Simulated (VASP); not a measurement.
# AlN: MP2 energy, by NBANDSHIGH

AlN, F-43m (no. 216), 2 atoms in the cell. HF, MP2; PAW potentials Al_GW, N_GW (PBE set).

| NBANDSHIGH | MP2 correlation energy (eV) | Exchange part of the second-order energy (eV) | Total energy in Hartree-Fock (eV) | Total energy in MP2 (eV) | Time (s) |
|---|---|---|---|---|---|
| 8 | -2.488 | 1.080 | -15.800 | -18.287 | 6.6 |
| 16 | -4.274 | 2.092 | -15.800 | -20.074 | 6.2 |
| 28 | -5.111 | 2.629 | -15.800 | -20.911 | 6.5 |
| 44 | -5.630 | 2.980 | -15.800 | -21.430 | 6.5 |
| 64 | -5.866 | 3.132 | -15.800 | -21.666 | 6.6 |
| 100 | -6.036 | 3.234 | -15.800 | -21.835 | 6.5 |

Limits: The primitive cell is sampled at Gamma alone, so every total energy is off by electronvolts; only differences at like settings carry meaning.

## Input of the first row

INCAR.step1:
```
ISMEAR = 0
SIGMA = 0.001
EDIFF = 1E-6
PREC = Accurate
LASPH = True
LREAL = False
LCHARG = False
ISYM = -1
ENCUT = 450
GGA = PE
LWAVE = True
ALGO = Normal
```

INCAR.step2:
```
ISMEAR = 0
SIGMA = 0.001
EDIFF = 1E-7
PREC = Accurate
LASPH = True
LREAL = False
LCHARG = False
ISYM = -1
ENCUT = 450
GGA = PE
LHFCALC = True
AEXX = 1.0
ALDAC = 0.0
AGGAC = 0.0
HFRCUT = -1
PRECFOCK = Fast
ALGO = All
LWAVE = True
```

INCAR.step3, as INCAR.step2 but for:
```
- EDIFF = 1E-7
- ALGO = All
+ EDIFF = 1E-8
+ ALGO = Exact
+ NELM = 1
+ NBANDS = 459
```

INCAR.step4, as INCAR.step3 but for:
```
- EDIFF = 1E-8
- ALGO = Exact
- NELM = 1
- NBANDS = 459
+ ALGO = MP2NO
+ LAPPROX = True
+ NBANDS = 460
```

INCAR.step5, as INCAR.step4 but for:
```
- ALGO = MP2NO
- LAPPROX = True
- NBANDS = 460
+ ALGO = Subrot
+ NELM = 1
+ NBANDS = 8
+ NBANDSHIGH = 8
```

INCAR.step6, as INCAR.step5 but for:
```
- HFRCUT = -1
- LWAVE = True
- ALGO = Subrot
- NELM = 1
+ LWAVE = False
+ ALGO = MP2
+ LMAXFOCKAE = 4
```

KPOINTS:
```
k-points
0
Gamma
  1 1 1
```

POSCAR:
```
AlN
1.0
    0.0000000000      2.1839935596      2.1839935596
    2.1839935596      0.0000000000      2.1839935596
    2.1839935596      2.1839935596      0.0000000000
Al N
1 1
Direct
    0.0000000000      0.0000000000      0.0000000000
    0.2500000000      0.2500000000      0.2500000000
```

Commands (each step's output is kept before the next begins):
```
cat potpaw_PBE.64/Al_GW/POTCAR potpaw_PBE.64/N_GW/POTCAR > POTCAR
cp INCAR.step1 INCAR
mpirun -np 4 vasp_std > vasp.out
cp INCAR.step2 INCAR
mpirun -np 4 vasp_std > vasp.out
cp INCAR.step3 INCAR
mpirun -np 4 vasp_std > vasp.out
cp INCAR.step4 INCAR
mpirun -np 4 vasp_std > vasp.out
cp WAVECAR.FNO WAVECAR
cp INCAR.step5 INCAR
mpirun -np 4 vasp_std > vasp.out
cp INCAR.step6 INCAR
mpirun -np 4 vasp_std > vasp.out
```

Changes of the last row against the first:
```
(steps 5 and 6)
- NBANDS = 8
- NBANDSHIGH = 8
+ NBANDS = 100
+ NBANDSHIGH = 100
```

VASP 6.6.1 took 6.6 s on 4 cores (Intel Xeon 6975P-C (Granite Rapids)), a shared host.
